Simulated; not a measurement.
# ZrB (Pmm2): convergence with k mesh

Aim: find how far k mesh must go before the results for ZrB settle, at PBE. This setting moves, with any that are tied to it; all else stays.

Everything below comes from runs of the program. Logs are shortened: lines on timing, memory, paths and dates and some standing lists are left out, and cuts for length are marked.

## (1) The crystal as given

It takes space group Pmm2 (No. 25, orthorhombic). The conventional cell has a = 3.306 Å, b = 3.355 Å, c = 2.943 Å, α = 90.00°, β = 90.00°, γ = 90.00°. Zr (site symmetry mm2) is surrounded by 8 B at 2.60 to 2.99 Å and 2 Zr at 2.94 Å. Around B (site symmetry mm2) lie 8 Zr at 2.60 to 2.99 Å and 2 B at 2.94 Å.

The cell was built by a generator and needn't be a form met in nature.

## (2) With k mesh 3 × 3 × 3

File input.yaml:

```yaml
crystal:
  lattice:
    - [3.30628789, 0.0, 0.0]
    - [0.0, 3.35484189, 0.0]
    - [0.0, 0.0, 2.94334259]
  atoms:
    - { symbol: Zr, position: [0.0, 0.5, 0.14302014] }
    - { symbol: B, position: [0.5, 0.0, 0.76846692] }
hamiltonian:
  xc: pbe
  pseudopotentials: { kind: paw_fr }
magnetization:
  noncollinear: true
  spin_orbit: true
kpoints:
  mp_grid: { grid: [3, 3, 3] }
scf:
  occupations: { method: fermi_dirac, width: 0.1 }
output:
  forces: true
  stress: true
  eigenvalues: true
```

Potentials or basis: built-in PAW.

Launch:

```sh
> dft run input.yaml --threads 2 --pin off --max-ram 5632MiB --backend cpu --events-out ev --progress --plain --runs-dir out
```

Run time: 0.89 s. Hardware: 2 threads of Arm Neoverse V2, shared host; peak memory 0.34 GiB.

Results:

| Property | Result |
| --- | --- |
| Free energy | -4340.2122 eV |
| Pressure | -16.9 GPa |
| Largest force | 0.308 eV/Å |
| Band gap on the k mesh | none (metal or under the smearing width) |

## (3) With k mesh 3 × 3 × 4

input.yaml, as its differences from that of step 2:

```diff
@@ -15,3 +15,3 @@
 kpoints:
-  mp_grid: { grid: [3, 3, 3] }
+  mp_grid: { grid: [3, 3, 4] }
 scf:
```

Potentials or basis: built-in PAW.

Launch:

```sh
> dft run input.yaml --threads 2 --pin off --max-ram 5632MiB --backend cpu --events-out ev --progress --plain --runs-dir out
```

It took 1.1 s on 2 threads of Arm Neoverse V2, shared host; peak memory 0.34 GiB.

Results:

```
Free energy            : -4340.0657 eV
Pressure               : -15.9 GPa
Largest force          : 0.148 eV/Å
Band gap on the k mesh : none (metal or under the smearing width)
```

## (4) With k mesh 4 × 4 × 4

input.yaml, as its differences from that of step 3:

```diff
@@ -15,3 +15,3 @@
 kpoints:
-  mp_grid: { grid: [3, 3, 4] }
+  mp_grid: { grid: [4, 4, 4] }
 scf:
```

Launch:

```sh
> dft run input.yaml --threads 2 --pin off --max-ram 5632MiB --backend cpu --events-out ev --progress --plain --runs-dir out
```

Wall time 2.1 s (2 threads of Arm Neoverse V2, shared host); peak memory 0.39 GiB.

Results:

```
Free energy            : -4340.1372 eV
Pressure               : -16.5 GPa
Largest force          : 0.183 eV/Å
Band gap on the k mesh : none (metal or under the smearing width)
```

## (5) With k mesh 5 × 5 × 5

input.yaml, as its differences from that of step 4:

```diff
@@ -15,3 +15,3 @@
 kpoints:
-  mp_grid: { grid: [4, 4, 4] }
+  mp_grid: { grid: [5, 5, 5] }
 scf:
```

Launch:

```sh
> dft run input.yaml --threads 2 --pin off --max-ram 5632MiB --backend cpu --events-out ev --progress --plain --runs-dir out
```

Run time: 2 s. Hardware: 2 threads of Arm Neoverse V2, shared host; peak memory 0.39 GiB.

Results:

| Item | Value |
| --- | --- |
| Free energy | -4340.1352 eV |
| Pressure | -16.2 GPa |
| Largest force | 0.239 eV/Å |
| Band gap on the k mesh | none (metal or under the smearing width) |

## (6) With k mesh 6 × 6 × 7

input.yaml, as its differences from that of step 5:

```diff
@@ -15,3 +15,3 @@
 kpoints:
-  mp_grid: { grid: [5, 5, 5] }
+  mp_grid: { grid: [6, 6, 7] }
 scf:
```

Potentials or basis: built-in PAW.

Launch:

```sh
> dft run input.yaml --threads 2 --pin off --max-ram 5632MiB --backend cpu --events-out ev --progress --plain --runs-dir out
```

Wall time 4.3 s (2 threads of Arm Neoverse V2, shared host); peak memory 0.44 GiB.

Results (log left out):

```
Free energy            : -4340.1404 eV
Pressure               : -16.0 GPa
Largest force          : 0.186 eV/Å
Band gap on the k mesh : none (metal or under the smearing width)
```

## (7) With k mesh 7 × 7 × 8

input.yaml, as its differences from that of step 6:

```diff
@@ -15,3 +15,3 @@
 kpoints:
-  mp_grid: { grid: [6, 6, 7] }
+  mp_grid: { grid: [7, 7, 8] }
 scf:
```

Launch:

```sh
> dft run input.yaml --threads 2 --pin off --max-ram 5632MiB --backend cpu --events-out ev --progress --plain --runs-dir out
```

Run time: 5.4 s. Hardware: 2 threads of Arm Neoverse V2, shared host; peak memory 0.45 GiB.

Results (log left out):

| Quantity | Value |
| --- | --- |
| Free energy | -4340.1385 eV |
| Pressure | -16.0 GPa |
| Largest force | 0.192 eV/Å |
| Band gap on the k mesh | none (metal or under the smearing width) |

## (8) With k mesh 9 × 9 × 10

input.yaml, as its differences from that of step 7:

```diff
@@ -15,3 +15,3 @@
 kpoints:
-  mp_grid: { grid: [7, 7, 8] }
+  mp_grid: { grid: [9, 9, 10] }
 scf:
```

Launch:

```sh
> dft run input.yaml --threads 2 --pin off --max-ram 5632MiB --backend cpu --events-out ev --progress --plain --runs-dir out
```

Run time: 9.9 s. Hardware: 2 threads of Arm Neoverse V2, shared host; peak memory 0.54 GiB.

Results (log left out):

```yaml
Free_energy: -4340.1399 eV
Pressure: -16.1 GPa
Largest_force: 0.175 eV/Å
Band_gap_on_the_k_mesh: none (metal or under the smearing width)
```

## (9) With k mesh 11 × 11 × 12

input.yaml, as its differences from that of step 8:

```diff
@@ -15,3 +15,3 @@
 kpoints:
-  mp_grid: { grid: [9, 9, 10] }
+  mp_grid: { grid: [11, 11, 12] }
 scf:
```

Potentials or basis: built-in PAW.

Launch:

```sh
> dft run input.yaml --threads 2 --pin off --max-ram 5632MiB --backend cpu --events-out ev --progress --plain --runs-dir out
```

Run time: 16 s. Hardware: 2 threads of Arm Neoverse V2, shared host; peak memory 0.67 GiB.

Results (log left out):

```
Free energy            : -4340.1352 eV
Pressure               : -16.0 GPa
Largest force          : 0.187 eV/Å
Band gap on the k mesh : none (metal or under the smearing width)
```

## (10) With k mesh 13 × 13 × 15

input.yaml, as its differences from that of step 9:

```diff
@@ -15,3 +15,3 @@
 kpoints:
-  mp_grid: { grid: [11, 11, 12] }
+  mp_grid: { grid: [13, 13, 15] }
 scf:
```

Potentials or basis: built-in PAW.

Launch:

```sh
> dft run input.yaml --threads 2 --pin off --max-ram 5632MiB --backend cpu --events-out ev --progress --plain --runs-dir out
```

Output:

```text
Warning: RAYON_NUM_THREADS=2 ignored (pool sized by the plan → 2); use --threads N
Engine: dft, aarch64-unknown-linux-gnu
Pseudopotentials: kind: paw_fr
Pseudopotential: Zr, paw_fr, valence charge 12, recommended cutoff 420 eV (normal), Zr.paw#standard-fr
Pseudopotential: B, paw_fr, valence charge 3, recommended cutoff 420 eV (normal), B.paw#standard-fr
Functional definition: PBE
  parameter kappa = 0.804
  parameter beta = 0.06672455060314922
  exchange = pbe_x(kappa = kappa, mu = beta*pi^2/3)
  correlation = pbe_c(beta = beta)
non-collinear run that drives no moment, with spin-orbit: no starting moment large enough to seed its density (crystal.atoms[].spin), no starting occupations that ask for one, no magnetisation constraint and no magnetic field, so the semilocal B_xc is pinned to zero
Crystal: 2 atoms, lattice volume = 32.648 Å³
Basis set: ecut = 420 eV, 657 PW (Γ), exchange–correlation on 48×48×40 points (8 copies of the dense FFT grid, shifted against one another)
Bands: 24, of which v1, the nominal top of the filled ones, is band 15 counted from 1 (14 counted from 0)
Symmetry: 4 space group operations + 4 with time reversal
Magnetic group: BNS 25.58 (UNI 156), of the structure as read, at distance tolerance 3.2e-5 Å
k-points: 392 of 2535 (time reversal used)
Projection manifold: j_resolved (fully-relativistic pseudo-atomic orbitals)
Non-local potential: Zr, projectors of the file, l = 0: 3, l = 1: 4, l = 2: 4, l = 3: 4
Non-local potential: B, projectors of the file, l = 0: 2, l = 1: 4, l = 2: 2
PAW form: soft (Blöchl's): semilocal exchange-correlation on the pseudo side does not see the compensation charge
PAW one-centre angular grid: Zr, 590 points (default); XC on 64 Gauss nodes
PAW one-centre angular grid: B, 110 points (default); XC on 64 Gauss nodes
Initial density: superposition of atomic densities (chi_scale 0.1, normalization cell, long waves kept (reshape's long-wave potential 0.00 eV rms))
Initial wavefunctions: pseudopotential atomic-orbital guess
Functional: x = pbe(κ = 0.804, μ = 0.2195149727645171), c = pbe(β = 0.06672455060314922)
SCF iter   1: F=—  HF=-4340.356312 eV  |F-HF|=—  |Δ(HF+E_count)|=         —  Δρ=4.04e-2  dr2=8.68e-1  dr2_m=0.00e0 (ungated)  ethr=3.10e-3  |M|=0.00e0 ∫|m|=0.00e0 μB  |m|>n=0.0e0 m-floor=0.0e0 τ_xc=0.0e0  β_m=0.30  ⟨swp⟩=5.2  Hψ=44103  notcnv=0  defer=53
preconditioner: auto → none  [metal: Δε(μ)=0.002 eV  Ē_g=6.468 eV  σ=0.100 eV  W_gap=0.01  n_scr=6 (ndim 8)  ℏωp=17.2 eV  f_vac=0.000  D(μ)=1.91/eV (n_scr^D=18)  sad-step TF]
SCF iter   2: F=—  HF=-4340.222457 eV  |F-HF|=—  |Δ(HF+E_count)|=   1.34e-1  Δρ=2.75e-2  dr2=3.43e-1  dr2_m=0.00e0 (ungated)  ethr=3.10e-3  |M|=0.00e0 ∫|m|=0.00e0 μB  |m|>n=0.0e0 m-floor=0.0e0 τ_xc=0.0e0  β_m=0.55  ⟨swp⟩=2.0  Hψ=14280  notcnv=0  defer=544
SCF iter   3: F=—  HF=-4340.141689 eV  |F-HF|=—  |Δ(HF+E_count)|=   8.08e-2  Δρ=7.09e-3  dr2=2.93e-2  dr2_m=0.00e0 (ungated)  ethr=2.29e-3  |M|=0.00e0 ∫|m|=0.00e0 μB  |m|>n=0.0e0 m-floor=0.0e0 τ_xc=0.0e0  β_m=0.53  ⟨swp⟩=2.6  Hψ=14201  notcnv=0  defer=548
SCF iter   4: F=—  HF=-4340.136836 eV  |F-HF|=—  |Δ(HF+E_count)|=   4.85e-3  Δρ=1.97e-3  dr2=7.27e-4  dr2_m=0.00e0 (ungated)  ethr=1.95e-4  |M|=0.00e0 ∫|m|=0.00e0 μB  |m|>n=0.0e0 m-floor=0.0e0 τ_xc=0.0e0  β_m=0.67  ⟨swp⟩=2.1  Hψ=12493  notcnv=0  defer=548
SCF iter   5: F=—  HF=-4340.137025 eV  |F-HF|=—  |Δ(HF+E_count)|=   1.89e-4  Δρ=3.53e-4  dr2=3.77e-5  dr2_m=0.00e0 (ungated)  ethr=4.85e-6  |M|=0.00e0 ∫|m|=0.00e0 μB  |m|>n=0.0e0 m-floor=0.0e0 τ_xc=0.0e0  β_m=0.63  ⟨swp⟩=2.8  Hψ=15481  notcnv=0  defer=546
SCF iter   6: F=—  HF=-4340.137018 eV  |F-HF|=—  |Δ(HF+E_count)|=   6.36e-6  Δρ=8.30e-5  dr2=1.23e-6  dr2_m=0.00e0 (ungated)  ethr=2.51e-7  |M|=0.00e0 ∫|m|=0.00e0 μB  |m|>n=0.0e0 m-floor=0.0e0 τ_xc=0.0e0  β_m=0.68  ⟨swp⟩=2.9  Hψ=15635  notcnv=0  defer=546
SCF iter   7: F=-4340.137019 eV  HF=-4340.137019 eV  |F-HF|=1.69e-8  |Δ(HF+E_count)|=   2.60e-7  Δρ=1.46e-5  dr2=5.11e-8  dr2_m=0.00e0 (ungated)  ethr=6.67e-10  |M|=0.00e0 ∫|m|=0.00e0 μB  |m|>n=0.0e0 m-floor=0.0e0 τ_xc=0.0e0  ⟨swp⟩=7.7  Hψ=44112  notcnv=0
SCF 1 converged in 7 iterations: F = -4340.137019 eV  dr2 = 5.11e-8
SCF converged after 7 iterations
Magnetization: |M| = 0.0000 μB,  M = (+0.0000, +0.0000, +0.0000) μB
Absolute magnetization: 0.0000 μB (∫|m|)
  site 0: m = (+0.0000, +0.0000, +0.0000) μB, |m| = 0.0000 μB  (R = 1.07 Å)
  site 1: m = (+0.0000, +0.0000, +0.0000) μB, |m| = 0.0000 μB  (R = 1.07 Å)
Free energy (F): -4340.137019 eV
Harris-Foulkes:  -4340.137019 eV  (|F-HF|=1.69e-8)
Internal energy: -4340.078668 eV  (E = F + TS)
E sigma→0 (E₀):  -4340.107843 eV
Entropy (-TS):   -0.058351 eV (-29.175 meV/atom)
Fermi energy:    11.783714 eV
--- Per-component energies (eV) ---
  E_band       = -103.385158
  E_kinetic    = 372.062552
  E_local      = -697.011387  (includes V_loc(G=0)·N_el)
  E_nonlocal   = 92.188461
  E_hartree    = 218.765548
  E_xc         = -190.998918
  E_vxc        = -225.428304  (∫ρ·V_xc dr)
  E_paw        = -3033.020816  (= ΣΔE_a)
  E_vpaw       = -82.725026  (= ΣTr[D̂ρ^β])
  E_aug_tail   = 0.000022  (compensation charges beyond the density's cutoff)
  E_ewald      = -1102.064129
  E_smearing   = -0.058351  (= −TS)
  E_closure    = -0.000000  (closes the sum)
  Σ components = -4340.137019   (vs F -4340.137019, Δ=0.00e0)
--- Forces (eV/Å), atoms counted from 1 ---
  atom   1  Zr     0.00000000    -0.00000000     0.18940878
  atom   2  B      0.00000000    -0.00000000    -0.18943160
  max |Σ_I F_I| component: 2.28e-5 eV/Å
--- Stress (GPa, compression-positive) ---
      -16.121181       0.000000      -0.000000
        0.000000     -15.639069       0.000000
       -0.000000       0.000000     -16.257615
  P = ⅓ Tr σ = -16.0060 GPa (-160.060 kbar)
--- Band table (eV; the first three rows and the last of 392) ---
  k-point 0: bands = ["-37.0230", "-37.0230", "-15.9980", "-15.9980", "-14.3283", "-14.3283", "-14.0379", "-14.0379", "2.9790", "2.9790", "10.0807", "10.0807", "10.4482", "10.4482", "13.2603", "13.2603", "13.4705", "13.4705", "15.0003", "15.0003", "16.3342", "16.3342", "16.3597", "16.3597"]
  k-point 1: bands = ["-37.0178", "-37.0178", "-16.0057", "-16.0057", "-14.3230", "-14.3230", "-14.0754", "-14.0754", "3.0597", "3.0597", "10.1691", "10.1691", "10.4922", "10.4922", "13.1507", "13.1507", "13.3616", "13.3616", "15.0234", "15.0234", "16.0548", "16.0548", "16.3906", "16.3906"]
  k-point 2: bands = ["-37.0028", "-37.0028", "-16.0299", "-16.0299", "-14.3081", "-14.3081", "-14.1766", "-14.1766", "3.2959", "3.2959", "10.3599", "10.3599", "10.6206", "10.6206", "12.8537", "12.8537", "13.0656", "13.0656", "15.0893", "15.0893", "15.4704", "15.4704", "16.5393", "16.5393"]
  k-point 391: bands = ["-36.8439", "-36.8439", "-16.3935", "-16.3918", "-14.7657", "-14.7635", "-14.5241", "-14.5240", "7.3895", "7.3971", "8.2489", "8.2556", "8.3133", "8.3180", "9.8072", "9.8115", "16.1380", "16.1756", "16.3707", "16.4058", "17.4684", "17.5010", "17.8247", "17.8771"]
```

Wall time 26 s (2 threads of Arm Neoverse V2, shared host); peak memory 0.85 GiB.

Results:

```
Free energy            : -4340.1370 eV
Pressure               : -16.0 GPa
Largest force          : 0.189 eV/Å
Band gap on the k mesh : none (metal or under the smearing width)
```

## (11) The series at a glance

```tsv
k mesh	energy less the tightest run, at zero smearing (meV/atom)	pressure (GPa)	largest force (eV/Å)	SCF cycles	CPU time (s)	peak memory (GiB)
3 × 3 × 3	-34.05	-16.91	0.308	8	1.6	0.34
3 × 3 × 4	32.41	-15.88	0.148	7	2	0.34
4 × 4 × 4	-2.79	-16.51	0.183	7	4	0.39
5 × 5 × 5	-2.27	-16.23	0.239	7	3.9	0.39
6 × 6 × 7	-1.63	-15.98	0.186	7	8.4	0.44
7 × 7 × 8	-0.60	-16.00	0.192	7	10	0.45
9 × 9 × 10	-2.38	-16.09	0.175	7	20	0.54
11 × 11 × 12	1.42	-16.05	0.187	7	32	0.67
13 × 13 × 15	0.00	-16.01	0.189	7	52	0.85
```

Against the tightest run, the pressure stays within 0.1 GPa from 6 × 6 × 7 on; the largest force stays within 0.005 eV/Å from 11 × 11 × 12 on. Not settled before the last step: the energy (to 1 meV/atom). Meshes of other sizes hit other points, so gaps and Fermi surfaces needn't settle smoothly. The tightest run that finished is the yardstick and may itself not be fully converged.

Caveats: so large a pressure means that the cell lies far from this level's equilibrium, or that cutoff or potentials fall short.
